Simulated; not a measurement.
Computed with DFT PBE, scalar-relativistic, plane waves, PAW, and for the lanthanide a 4f-in-core norm-conserving potential. Settings: cutoff 660 eV, Γ-centred meshes spaced at most about 0.3 Å⁻¹, and about 0.25 Å⁻¹ or finer for metals (2π included), Gaussian smearing. No spin polarisation.

All energies are static (0 K, no zero-point motion).

Two forms of PrMo2 were relaxed alike.

A.

```
Pr Mo
1.0
     4.12634    0.00000    0.00000
    -2.06317    3.57352    0.00000
     0.00000    0.00000    4.97089
Pr Mo
1 2
Direct
  0.00000 0.00000 0.50000
  0.66667 0.33333 0.00000
  0.33333 0.66667 0.00000
```

B.

```
Pr Mo
1.0
     3.54974    0.00000    0.00000
     0.00000    3.54974    0.00000
     0.00000    0.00000   11.42738
Pr Mo
2 4
Direct
  0.00000 0.00000 0.00000
  0.50000 0.50000 0.50000
  0.00000 0.50000 0.26994
  0.00000 0.50000 0.76994
  0.50000 0.00000 0.73006
  0.50000 0.00000 0.23006
```

Problem. Which form is favoured at zero pressure, and by what margin per atom?

Solution. A is lower, by 206 meV/atom. A has the AlB2 type, space group P6/mmm (No. 191), 24.4 Å³/atom and no gap on its mesh; B has space group P4_2/nmc (No. 137), 24.0 Å³/atom and no gap. Counting all near atoms (those within 1.25 times the shortest distance at each site; a plus sign parts nearer from farther groups), A has Pr 12+6, Mo 3 and B has Pr 4+8, Mo 4+2. Even the lower one lies +0.52 eV/atom against the reference forms of the elements (uncorrected), so neither is stable at this level. Both come from invented guesses. Shaken at random and relaxed again, A came back. The lowest form computed isn't among them: it has the MoSi2 (C11b) type, space group I4/mmm (No. 139), 20.9 Å³/atom and lies 149 meV/atom below the best shown.

Cells without such a test can be saddle points. Some types were kept out of the candidates beforehand, so the set may lack a known form.

The lanthanide is trivalent by construction, without f bands, f moments or other valences.
